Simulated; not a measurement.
# ErS: single point with PBE

Crystal: ErS.

```
Er S
1.0
     0.00000    2.99374    2.99374
     2.99374    0.00000    2.99374
     2.99374    2.99374    0.00000
Er S
1 1
Direct
  0.00000 0.00000 0.00000
  0.25000 0.25000 0.25000
```

The cell comes from a database or a generator and needn't be the stable form of this composition.

```json
{
  "Program": "unnamed code",
  "Task": "single point",
  "Functional": "PBE",
  "Potentials or basis": "built-in PAW",
  "Cutoff": "420 eV (not typed: the program's choice for these potentials)",
  "k mesh": "8 × 8 × 8",
  "Occupations": "fermi-dirac, width 0.05 eV",
  "Spin": "collinear spin, ferromagnetic start",
  "Starting moments": "[4.5, 0.0] μB"
}
```

- Pressure: 6.5 GPa
- Band gap on the k mesh: none (metal or under the smearing width)
- Net moment: 2.08 μB per cell
- Absolute moment: 2.60 μB per cell
- Site moments: Er +2.33; S -0.01 μB

Levels at points of the mesh, in eV from the Fermi level:
Spin up:
```
             k point  band 13  band 14  band 15  band 16  band 17  band 18
  (0.00, 0.00, 0.00)    -1.99    -1.99    -1.99     0.26     2.25     2.25
 (0.00, 0.00, -0.50)    -2.07    -2.00    -2.00     2.00     2.61     2.61
(0.00, -0.50, -0.50)    -2.06    -2.04    -1.96    -0.02     1.68     3.84
```
Spin down:
| k point | band 9 | band 10 | band 11 | band 12 | band 13 | band 14 | band 15 | band 16 |
| --- | --- | --- | --- | --- | --- | --- | --- | --- |
| (0.00, 0.00, 0.00) | -1.34 | -0.88 | -0.88 | -0.88 | 0.11 | 0.11 | 0.11 | 0.15 |
| (0.00, 0.00, -0.50) | -0.97 | -0.97 | -0.89 | -0.89 | 0.05 | 0.05 | 0.08 | 1.80 |
| (0.00, -0.50, -0.50) | -0.94 | -0.93 | -0.93 | -0.85 | -0.49 | 0.04 | 0.09 | 0.17 |

Wall time 26 s on 2 threads of Arm Neoverse V1, on a shared host, peak memory 0.42 GiB.

Caveat: the magnetic or orbital state may not be the lowest; spin-orbit coupling is left out, which moves the levels of the heavy elements; without U or exact exchange the f levels are misplaced, which can close gaps and shift moments and volumes. The state reached can hang on the start; a lower one may exist.
